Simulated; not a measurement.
# SrO: the change of pressure with volume ratio

Plane-wave density functional theory, PAW datasets, Gaussian smearing 0.05 eV: equation of state, the given cell scaled in volume with shape and atoms relaxed at each volume. The results are calculated, by an electronic-structure code.

The cell before it is scaled or strained (space group F-43m, No. 216):
```
CELL_PARAMETERS angstrom
0.00000 2.76930 2.76930
2.76930 0.00000 2.76930
2.76930 2.76930 0.00000
ATOMIC_POSITIONS crystal
Sr 0.00000 0.00000 0.00000
O 0.25000 0.25000 0.25000
```

Settings of every row: paw set soft_2; functional PBEsol; spin treatment none; moment partition spheres; spin axis none; wave cutoff 420 eV; k mesh 10x10x10; symmetry use detected.

Atom hubbard u: 0 on all atoms.

Limits: the cell comes from a prototype or a list of computed structures and needn't be the stable phase.

```
row  volume ratio  V (Å³/atom)  pressure (GPa)  energy above given cell (meV per atom)
  1          0.96       20.389           2.921                                    7.48
  2          0.98       20.814           1.382                                    1.82
  3             1       21.238               ?                                       ?
  4          1.02       21.663          -1.258                                     1.7
  5          1.04       22.088          -2.388                                    6.56
```

Question: what pressure should row 3 give?

Worked fit of pressure. Take u = (V_r/V)^(2/3) − 1 with V_r = 21.239 Å³ an atom, which is twice the finite (Eulerian) strain; such expansions in the strain, on which the Birch-Murnaghan equation of state is built, carry the rest volume and the bulk modulus. The shown rows have u = 0.0276, 0.01357, -0.01309, -0.02579. Least squares give pressure = −0.0078 + 98.956 × u + 259 × u² GPa; a straight line predicts inner rows, each left out in turn, worse (root mean square 0.11 against 0.0018 GPa). The rows lie off it by 0.000, -0.001, 0.001, 0.000. The pressure vanishes at u = 0.0001, or V = 21.24 Å³ an atom, and there the bulk modulus with shape and atoms relaxed is B = −V dP/dV = (2/3)(1 + u) dP/du = 66 GPa. The withheld row has u = 3e-05, so the fit gives −0.0078 + 98.956 × (3e-05) + 259 × (3e-05)² = -0.005 GPa.

The calculation gave -0.006 GPa. The fit lies 0.001 GPa (17 % of the value, 0.019 % of the column's range) above it, one unit of the last digit.

The other values of row 3: energy above given cell 0 meV per atom.

Run times: 5 of the runs behind this (PBEsol single point; inputs of 2 atoms) needed 1.4 to 6.7 s of wall time each (median 1.4 s), on 4 threads (processor not recorded). The program was a development build.
